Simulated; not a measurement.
Theory: DFT PBE, scalar-relativistic, plane waves, PAW. Settings: cutoff 420 eV, Γ-centred meshes spaced at most about 0.3 Å⁻¹, and about 0.25 Å⁻¹ or finer for metals (2π included), Gaussian smearing. No spin polarisation.

Each guess is relaxed in cell and atoms at zero pressure, on a coarse mesh first where it starts far from rest and then on a converged one. The steps can't lower the symmetry of the start, but it can rise. Energies are static (0 K, no zero-point motion).

Two unrelaxed guesses for BeZn3Te4:

A.

```
Be Zn Te
1.0
    -2.87187    2.87187    5.74374
     2.87187   -2.87187    5.74374
     2.87187    2.87187   -5.74374
Be Zn Te
1 3 4
Direct
  0.50000 0.50000 0.00000
  0.00000 0.00000 0.00000
  0.25000 0.75000 0.50000
  0.75000 0.25000 0.50000
  0.87500 0.87500 0.50000
  0.37500 0.37500 0.50000
  0.12500 0.62500 0.00000
  0.62500 0.12500 0.00000
```

B.

```
Be Zn Te
1.0
     5.74374    0.00000    0.00000
     0.00000    5.74374    0.00000
     0.00000    0.00000    5.74374
Be Zn Te
1 3 4
Direct
  0.00000 0.00000 0.00000
  0.50000 0.00000 0.50000
  0.00000 0.50000 0.50000
  0.50000 0.50000 0.00000
  0.50000 0.50000 0.50000
  0.00000 0.50000 0.00000
  0.50000 0.00000 0.00000
  0.00000 0.00000 0.50000
```

Task: Which guess leads to the lower structure, and by how much?

Result: A ends lower, by 0.38 eV/atom. A: I-42m at 23.7 Å³/atom → I-42m at 27.6 Å³/atom; B: Pm-3m at 23.7 Å³/atom → Pm-3m at 22.9 Å³/atom. Counting Te atoms around Be and Zn (those within 1.25 times the shortest such distance or 1.15 times the sum of covalent radii, 1.27 where that leaves under three; the shortest distance is added where it exceeds 1.18 times the sum of covalent radii), the end of A has Be 4, Zn 4 and the end of B has Be 6 from 2.8 Å, Zn 6. End of A. Conventional cell: a = 6.050 Å, c = 12.076 Å. Be has 4 Te at 2.47 Å; Zn on a site of symmetry -42m is surrounded by 4 Te at 2.68 Å; Te is surrounded by 1 Be at 2.47 Å and 3 Zn at 2.66–2.68 Å; 1 more site not described. End of B. Conventional cell: a = 5.683 Å. Around Be lie 6 Te at 2.84 Å; Zn is surrounded by 6 Te at 2.84 Å; Te on a site of symmetry m-3m is surrounded by 6 Zn at 2.84 Å; 1 more site not described.

Ends held by symmetry can be saddle points. Spin–orbit coupling, which can matter for Te, is left out.
